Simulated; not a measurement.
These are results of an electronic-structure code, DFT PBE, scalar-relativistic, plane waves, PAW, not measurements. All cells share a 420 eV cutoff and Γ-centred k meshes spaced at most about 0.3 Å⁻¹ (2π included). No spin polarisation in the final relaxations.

These are static total energies at zero pressure.

Two relaxed structures of HfTi3O8:

A.

```cif
data_structure
_symmetry_space_group_name_H-M 'P-42m'
_symmetry_Int_Tables_number 111
_cell_length_a 4.8794
_cell_length_b 4.8794
_cell_length_c 5.2553
_cell_angle_alpha 90.000
_cell_angle_beta 90.000
_cell_angle_gamma 90.000
_cell_volume 125.12
loop_
_atom_site_label
_atom_site_type_symbol
_atom_site_symmetry_multiplicity
_atom_site_Wyckoff_symbol
_atom_site_fract_x
_atom_site_fract_y
_atom_site_fract_z
_atom_site_occupancy
Hf1 Hf 1 b 0.50000 0.50000 0.50000 1
Ti1 Ti 1 c 0.00000 0.00000 0.50000 1
Ti2 Ti 2 e 0.50000 0.00000 0.00000 1
O1 O 4 n 0.76691 0.23309 0.67565 1
O2 O 4 n 0.73110 0.73110 0.83725 1
```

B.

```cif
data_structure
_symmetry_space_group_name_H-M 'P2'
_symmetry_Int_Tables_number 3
_cell_length_a 4.6742
_cell_length_b 5.6355
_cell_length_c 5.0070
_cell_angle_alpha 90.000
_cell_angle_beta 90.745
_cell_angle_gamma 90.000
_cell_volume 131.88
loop_
_atom_site_label
_atom_site_type_symbol
_atom_site_symmetry_multiplicity
_atom_site_Wyckoff_symbol
_atom_site_fract_x
_atom_site_fract_y
_atom_site_fract_z
_atom_site_occupancy
Hf1 Hf 1 c 0.50000 0.57249 0.00000 1
Ti1 Ti 1 b 0.00000 0.42614 0.50000 1
Ti2 Ti 1 d 0.50000 0.93685 0.50000 1
Ti3 Ti 1 a 0.00000 0.07671 0.00000 1
O1 O 2 e 0.26510 0.63434 0.65312 1
O2 O 2 e 0.27080 0.87360 0.17070 1
O3 O 2 e 0.21126 0.35710 0.17879 1
O4 O 2 e 0.23675 0.12887 0.67604 1
```

Question: Which is lower in energy, and by how much?

Answer: B is lower, by 85 meV/atom. A has Hf and Ti ordered on fluorite sites, space group P-42m (No. 111), 10.4 Å³/atom and a gap of 2.45 eV on its mesh; B has space group P2 (No. 3), 11.0 Å³/atom and a gap of 2.70 eV. Counting O atoms around Hf and Ti (those within 1.25 times the shortest such distance or 1.15 times the sum of covalent radii, 1.27 where that leaves under three; a plus sign parts nearer from farther groups; a slash parts the counts of unlike sites), A has Hf 4+4, Ti 4+4 and B has Hf 6, Ti 4+2/6. The lower one is the more open, so pressure narrows the difference. Both come from invented guesses.

Spin–orbit coupling, which can matter for Hf, is left out. Kohn–Sham gaps at this level usually fall short of measured ones. Cells relaxed within their symmetry can be saddle points. The P2 cell of HfTi3O8 came from shaking the P-42m one.

Time and hardware: of two of the runs behind this (PBE cell relaxation; inputs of 12 atoms), the shorter needed 42 s of wall time and the longer 79 s, on 4 threads of Intel Xeon at 2.5 GHz (Skylake/Cascade Lake). Launch command: `dft run input.yaml --threads 4 --pin off --max-ram 8192MiB --backend cpu --events-out ev --progress --plain --runs-dir out`. The hosts were shared, and the program was a development build.
